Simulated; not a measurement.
The cell is NiO2 as a 2H monolayer; cell and atoms were relaxed with r2SCAN. In-plane lattice: a = 2.720 Å, b = 2.720 Å, γ = 120.0°; thickness between the outer nuclei 2.19 Å. Ni is surrounded by 6 O at 1.92 Å; O is surrounded by 3 Ni at 1.92 Å.

```
CELL_PARAMETERS angstrom
2.72046 0.00000 0.00000
-1.36023 2.35599 0.00000
0.00000 0.00000 28.47644
ATOMIC_POSITIONS crystal
Ni 0.33333 0.66667 0.31605
O 0.66667 0.33333 0.35455
O 0.66667 0.33333 0.27756
```
Periodic in the plane only; c spans the vacuum.

The questions ask for values computed with a PAW code on this geometry. (Calculated; spin-unpolarised; the phase may be known or hypothetical.)

Problem. What gap does PBE give, and where are the band edges?

Solution. With PBE the bands overlap by 0.46 eV (counted from 1, band 15 peaks at K–Γ (0.80 of the way from K) and band 16 bottoms out at K–Γ (0.50 of the way from K)): no gap.

Problem. Estimate the gap with r2SCAN on 12×12×1.

Solution. With r2SCAN the bands overlap by 0.40 eV (counted from 1, band 15 peaks at Γ–M (0.17 of the way from Γ) and band 16 bottoms out at k = (0.083, 1/6, 0)): no gap.

Problem. How does the gap change from PBE to HSE06 (9×9×1)?

Solution. HSE06 gives an indirect gap of 0.67 eV, from Γ to K–Γ (0.67 of the way from K); the least direct gap is 1.05 eV at Γ–M (0.22 of the way from Γ).

Problem. What do these levels agree on?

Solution. The levels disagree on the kind of gap: indirect with HSE06; no gap with LDA, PBE, r2SCAN.

Where bands overlap the cell is a metal at that level, and these k meshes limit energies, forces and stress. Overlaps of a few tenths of an eV in semilocal functionals can be an artefact that a hybrid or GW lifts.

Where an edge lies off the special points, it is a point of the mesh or the k point where a search put PBE's edge or least direct gap, reused for the other functionals, whose own edges may lie a little apart; PBE's own value is read along its path and can be a few hundredths of an eV high.

Coordinates of k points refer to the reciprocal vectors of the primitive cell of the runs.

The meshes of the hybrids are coarse, so their gaps aren't converged to the digits shown.

Wall times with 3 atoms in the input: LDA single point, 4.1 s on 2 threads; PBE band structure, 4.4 s on 2 threads; r2SCAN single point, 7.5 s on 2 threads; r2SCAN relaxation, 20 s on one NVIDIA H100 GPU, with 2 threads; PBE relaxation, 33 s on one NVIDIA H100 GPU, with 2 threads; HSE06 single point, 72 s on one NVIDIA H100 GPU, with 2 threads. They ran on 2 threads of AMD EPYC 7R13 (Zen 3), plus one NVIDIA H100 GPU for 3 of the runs. The times give a sense of scale, and aren't a controlled comparison. The hosts were shared, and the program was a development build.
